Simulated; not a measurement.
Theory: DFT PBE, scalar-relativistic, plane waves, PAW, and for the lanthanide a 4f-in-core norm-conserving potential. All cells share a 660 eV cutoff and Γ-centred k meshes spaced at most about 0.3 Å⁻¹ (about 0.25 or finer for metals, 2π included). No spin polarisation in the final relaxations.

These are static total energies at zero pressure.

Two relaxed structures of NdTe2:

A.

```
CELL_PARAMETERS angstrom
3.43950 0.00000 0.00000
-1.71975 2.97869 0.00000
0.00000 0.00000 11.14854
ATOMIC_POSITIONS crystal
Nd 0.00000 0.00000 0.00000
Te 0.00000 0.00000 0.28172
Te 0.00000 0.00000 0.71828
```

B.

```
CELL_PARAMETERS angstrom
7.46188 0.00000 0.00000
0.00000 7.46188 0.00000
0.00000 0.00000 4.57771
ATOMIC_POSITIONS crystal
Nd 0.00000 0.00000 0.00000
Nd 0.50000 0.50000 0.50000
Te 0.29581 0.29581 0.00000
Te 0.20419 0.79581 0.50000
Te 0.70419 0.70419 0.00000
Te 0.79581 0.20419 0.50000
```

Question: Which is lower in energy, and by how much?

Answer: B is lower, by 0.90 eV/atom. A has space group P6/mmm (No. 191), 38.1 Å³/atom and no gap on its mesh; B has the rutile type, space group P4_2/mnm (No. 136), 42.5 Å³/atom and no gap. Counting Te atoms around Nd (those within 1.25 times the shortest such distance or 1.15 times the sum of covalent radii, 1.27 where that leaves under three), A has Nd 2 and B has Nd 6. Both come from invented guesses. A third cell relaxed alike, in Fm-3m, lies 134 meV/atom below the lower of the two. The part of the Crystallography Open Database at hand lists NdTe2 in space group No. 129, which no cell shown has.

Weakly bound directions are ill-defined at this level, which has no dispersion term (P6/mmm), and this can change margins and order among such cells. These runs have no spin–orbit coupling, which can matter for Te. In P6/mmm an odd number of valence electrons (the lanthanide is held trivalent, its 4f shell in the core) allows no gap without spin; another valence of the lanthanide, a larger cell or a magnetic state could open one. Cells relaxed within their symmetry can be saddle points.

The lanthanide is trivalent by construction, without f bands, f moments or other valences.

Run times: 3 of the runs behind this (PBE cell relaxation; inputs of 3 to 6 atoms) took 46 s to 6.3 min of wall time each, on one thread of Arm Neoverse V1. Launch command: `dft run input.yaml --threads 1 --pin off --max-ram 2560MiB --backend cpu --events-out ev --progress --plain --runs-dir out`. The hosts were shared, so the times are rough. The program was a development build.
